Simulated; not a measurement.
Computed with an electronic-structure code, DFT PBE, scalar-relativistic, plane waves, PAW. Settings: cutoff 420 eV, Γ-centred meshes spaced at most about 0.3 Å⁻¹, and about 0.25 Å⁻¹ or finer for metals (2π included), Gaussian smearing. No spin polarisation.

Each guess is relaxed in cell and atoms at zero pressure, on a coarse mesh first where it starts far from rest and then on a converged one. The steps can't lower the symmetry of the start, but it can rise. Energies are static (0 K, no zero-point motion).

Two unrelaxed guesses for Ga2SbP3:

A.

```cif
data_structure
_symmetry_space_group_name_H-M 'P4/mmm'
_symmetry_Int_Tables_number 123
_cell_length_a 3.5232
_cell_length_b 3.5232
_cell_length_c 11.7773
_cell_angle_alpha 90.000
_cell_angle_beta 90.000
_cell_angle_gamma 90.000
_cell_volume 146.19
loop_
_atom_site_label
_atom_site_type_symbol
_atom_site_symmetry_multiplicity
_atom_site_Wyckoff_symbol
_atom_site_fract_x
_atom_site_fract_y
_atom_site_fract_z
_atom_site_occupancy
Ga1 Ga 2 h 0.50000 0.50000 0.84736 1
Sb1 Sb 1 d 0.50000 0.50000 0.50000 1
P1 P 1 a 0.00000 0.00000 0.00000 1
P2 P 2 g 0.00000 0.00000 0.71455 1
```

B.

```cif
data_structure
_symmetry_space_group_name_H-M 'P-6m2'
_symmetry_Int_Tables_number 187
_cell_length_a 4.1657
_cell_length_b 4.1657
_cell_length_c 8.3434
_cell_angle_alpha 90.000
_cell_angle_beta 90.000
_cell_angle_gamma 120.000
_cell_volume 125.39
loop_
_atom_site_label
_atom_site_type_symbol
_atom_site_symmetry_multiplicity
_atom_site_Wyckoff_symbol
_atom_site_fract_x
_atom_site_fract_y
_atom_site_fract_z
_atom_site_occupancy
Ga1 Ga 2 i 0.66667 0.33333 0.23765 1
Sb1 Sb 1 a 0.00000 0.00000 0.00000 1
P1 P 1 b 0.00000 0.00000 0.50000 1
P2 P 1 c 0.33333 0.66667 0.00000 1
P3 P 1 d 0.33333 0.66667 0.50000 1
```

Question: Where do they end, and which end is lower?

Answer: A ends lower, by 95 meV/atom. A: P4/mmm at 24.4 Å³/atom → P4/mmm at 18.2 Å³/atom; B: P-6m2 at 20.9 Å³/atom → P-6m2 at 20.4 Å³/atom. The shortest distance is 2.52 Å (P–P) in the end of A and 2.57 Å (Sb–P and P–P) in the end of B. End of A. Conventional cell: a = 3.467 Å, c = 9.067 Å. Ga has 4 P at 2.67 Å, 4 P at 2.86 Å, 1 Ga at 2.93 Å, 1 Sb at 3.07 Å and 4 Ga at 3.47 Å; around Sb lie 2 Ga at 3.07 Å, 8 P at 3.18 Å and 4 Sb at 3.47 Å; around P on a site of symmetry 4/mmm lie 2 P at 2.52 Å and 8 Ga at 2.86 Å; 1 more site not described. End of B. Conventional cell: a = 4.459 Å, c = 7.099 Å. Ga has 6 P at 2.99 Å, 1 Ga at 3.05 Å, 3 P at 3.28 Å and 3 Sb at 3.28 Å; around Sb lie 3 P at 2.57 Å and 6 Ga at 3.28 Å; P on its first site has 3 P at 2.57 Å and 6 Ga at 2.99 Å; 2 more sites not described.

Ends held by symmetry can be saddle points. Neither end is the lowest form computed: that has space group P6_3/mmc (No. 194) and lies 92 meV/atom below the better end. Even the lowest of the cells shown lies +0.34 eV/atom against the elements. Spin–orbit coupling, which can matter for Sb, is left out. Some types were kept out of the candidates beforehand, so the set may lack a known form.
